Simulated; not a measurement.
Structure: Al4SbP3 as one 8-atom ordering (I-42m) on the zincblende lattice, at its r2SCAN minimum. The symmetry is I-42m (No. 121, tetragonal); conventional cell a = 5.652 Å, c = 11.264 Å, 22.49 Å³ an atom. P has 4 Al at 2.41 Å; Al has 3 P at 2.37–2.41 Å and 1 Sb at 2.61 Å; P has 4 Al at 2.37 Å; Sb has 4 Al at 2.61 Å.

```xyz
8
Lattice="-2.8258 2.8258 5.6322 2.8258 -2.8258 5.6322 2.8258 2.8258 -5.6322" Properties=species:S:1:pos:R:3 pbc="T T T"
P     2.8258    0.0000    2.8161
Al   -1.3108    1.3108    7.1164
P     0.0000    0.0000    5.6322
Al    1.5150    1.5150   -1.4842
P     0.0000    2.8258    2.8161
Al    1.3108   -1.3108    7.1164
Sb    0.0000    0.0000    0.0000
Al    1.3108    1.3108    4.1480
```

The questions ask for values computed with an electronic-structure code on this geometry. The cell comes from a prototype generator: it can be a known phase or a hypothetical one. No magnetic order is allowed.

**Question.** What gap does PBE give, and where are the band edges?

**Answer.** The PBE gap is indirect, 1.12 eV (Γ to M), below the direct gap of 1.21 eV at Γ.

**Question.** What does PBE+SOC give for the gap (6×6×6 mesh)?

**Answer.** PBE+SOC gives an indirect gap of 1.03 eV, from Γ to M; the least direct gap is 1.12 eV at Γ. The gap differs by -0.09 eV from PBE's.

**Question.** Estimate the gap with HSE06 on 4×4×4.

**Answer.** The HSE06 gap is indirect, 1.74 eV (Γ to M), below the direct gap of 1.84 eV at Γ. The gap differs by +0.62 eV from PBE's.

**Question.** How does the gap change from PBE to PBE0 (4×4×4)?

**Answer.** The PBE0 gap is indirect, 2.39 eV (Γ to M), below the direct gap of 2.50 eV at Γ. The gap differs by +1.27 eV from PBE's.

Only the levels marked +SOC include spin-orbit coupling.

Time and hardware: 6 timed runs behind this (inputs of 8 atoms) took 8.6 s to 2 min of wall time each (median 32 s), on 4 threads of Arm Neoverse V2. Of these: PBE band structure, 8.6 s; PBE relaxation, 21 s; r2SCAN relaxation, 32 s; PBE0 single point, 1.9 min; HSE06 single point, 2 min. Launch command: `dft run input.yaml --threads 4 --pin off --max-ram 6451MiB --backend cpu --events-out ev --progress --plain --runs-dir out`. Each time covers all that its run computed. The hosts were shared, so the times are rough. The program was a development build.
